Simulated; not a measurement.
**LaYO: rattling a relaxed structure**

It was reached by relaxing an invented guess, and it needn't be the stable form of this composition.

The calculation used DFT PBE, scalar-relativistic, plane waves, PAW. Plane waves to 420 eV, a k mesh through Γ of 10×10×4 on the computed 6-atom cell and Gaussian smearing (0.10 eV); no spin polarisation.

The cell below (6 atoms, space group P4/nmm (No. 129)) is relaxed within its symmetry.

```xyz
6
Lattice="3.7384 0.0000 0.0000 0.0000 3.7384 0.0000 0.0000 0.0000 9.6994" Properties=species:S:1:pos:R:3 pbc="T T T"
La    1.8692    0.0000    6.0507
La    0.0000    1.8692    3.6487
Y     0.0000    1.8692    8.4792
Y     1.8692    0.0000    1.2202
O     0.0000    1.8692    6.2184
O     1.8692    0.0000    3.4810
```

For the test a repeat of it with 12 atoms (edges 3.74, 7.48, 9.70 Å) was strained at random (σ = 1.5 % a component), the atoms were moved at random (σ = 0.10 Å), and all was relaxed again on a coarse 6×4×2 mesh (in the run’s order of axes) with 0.20 eV smearing, with no symmetry imposed.

Question: What happens?

Answer: It returns, within 1 meV/atom of the unmoved cell on that mesh and with the same symmetry when read at 0.1 Å (Pmmn at 0.01 Å, so small strains and shifts remain). No instability shows in this cell; modes of other wave vectors, which need another repeat, aren't tested.

Wall time of the runs, where recorded: PBE single point (12 atoms), 14 s; PBE cell relaxation (2 runs, 6 to 12 atoms), 90 s to 2.7 min each. They ran on one thread of Intel Xeon Platinum 8559C (Emerald Rapids). Each time covers all that its run computed. The hosts were shared, so the times are rough. The program was a development build.
